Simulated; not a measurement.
Computed with an electronic-structure code, DFT PBE, scalar-relativistic, plane waves, PAW. Settings: cutoff 420 eV, Γ-centred meshes spaced at most about 0.3 Å⁻¹, and about 0.25 Å⁻¹ or finer for metals (2π included), Gaussian smearing. No spin polarisation.

Temperature and zero-point effects are left out.

Problem. Order these relaxed structures of Ga2SeS3 by energy, lowest first, with the energy over the lowest of them.
A. Space group R-3m (No. 166), trigonal, a = 6.964 Å, c = 9.115 Å. Ga has 3 S at 2.61 Å, 1 Ga at 2.76 Å and 1 Se at 3.18 Å; Se is surrounded by 6 S at 2.52 Å and 2 Ga at 3.18 Å; S has 2 Se at 2.52 Å and 2 Ga at 2.61 Å.
B. Space group P6/mmm (No. 191), hexagonal, a = 5.006 Å, c = 9.369 Å. Around Ga lie 3 S at 2.89 Å, 3 Ga at 2.89 Å and 6 S at 3.76 Å; Se has 2 S at 2.28 Å; S on a site of symmetry 6mm is surrounded by 1 Se at 2.28 Å, 1 S at 2.41 Å and 6 Ga at 3.76 Å; around S on a site of symmetry 6/mmm lie 2 S at 2.41 Å and 6 Ga at 2.89 Å.

Solution. A (0 meV/atom), B (441 meV/atom). Counting S atoms around Ga and Se (those within 1.25 times the shortest such distance or 1.15 times the sum of covalent radii; the shortest distance is added where it is long for a bond): A has Ga 3, Se 6; B has Ga 3 from 2.9 Å, Se 2. B holds S–S units of three or more atoms (shortest 2.41 Å); in A the shortest S–S distance is 3.48 Å. Both come from invented guesses. Even the lowest of the cells shown lies +0.04 eV/atom against the elements.

Cells relaxed within their symmetry can be saddle points. Some candidate types were left out of the draw beforehand, so a known form may be missing.
